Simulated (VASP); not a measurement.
## CuF: single point with r2SCAN

The system is CuF.

```
Cu F
1.0
     0.00000    2.43270    2.28318
     2.43270    0.00000    2.28318
     2.43270    2.43270    0.00000
Cu F
1 1
Direct
  0.00000 0.00000 0.00000
  0.25000 0.25000 0.25000
```

The cell was built by a generator and needn't be a form met in nature.

The cell isn't the ideal one: epitaxial_xy strain +1.8%.

```yaml
Program: VASP 6.6.1
Task: single point
Functional: r2SCAN
Potentials_or_basis: VASP PAW PBE potentials, release 64 (Cu, F)
Cutoff: 520 eV
k_mesh: 10 × 10 × 10
Occupations: fermi-dirac, width 0.02 eV
Spin: no spin polarisation
```

- Pressure: 1.0 GPa
- Band gap on the k mesh: 0.00 eV, direct

Stress tensor (GPa, compression positive):
```
1.33 0.00 0.00
0.00 1.33 0.00
0.00 0.00 0.41
```

Levels at points of the mesh, in eV from the valence-band top:
```
           k point  band 7  band 8  band 9  band 10  band 11  band 12
(0.00, 0.00, 0.00)   -0.85   -0.05   -0.05     0.04    13.45    13.53
(0.50, 0.00, 0.00)   -0.85   -0.31   -0.29     4.08     5.05    12.49
(0.50, 0.50, 0.00)   -0.75   -0.48   -0.48     4.89     7.36    10.05
(0.50, 0.00, 0.50)   -0.71   -0.52   -0.48     4.74     6.52    10.74
```

Wall time 110 s on 1 thread of Intel(R) Xeon(R) Platinum 8559C (Emerald Rapids), with other jobs on the host, peak memory 0.19 GiB.

Caveat: the PAW data sets were made with another functional, which shifts forces and pressure a little. A k mesh can miss the band edges.
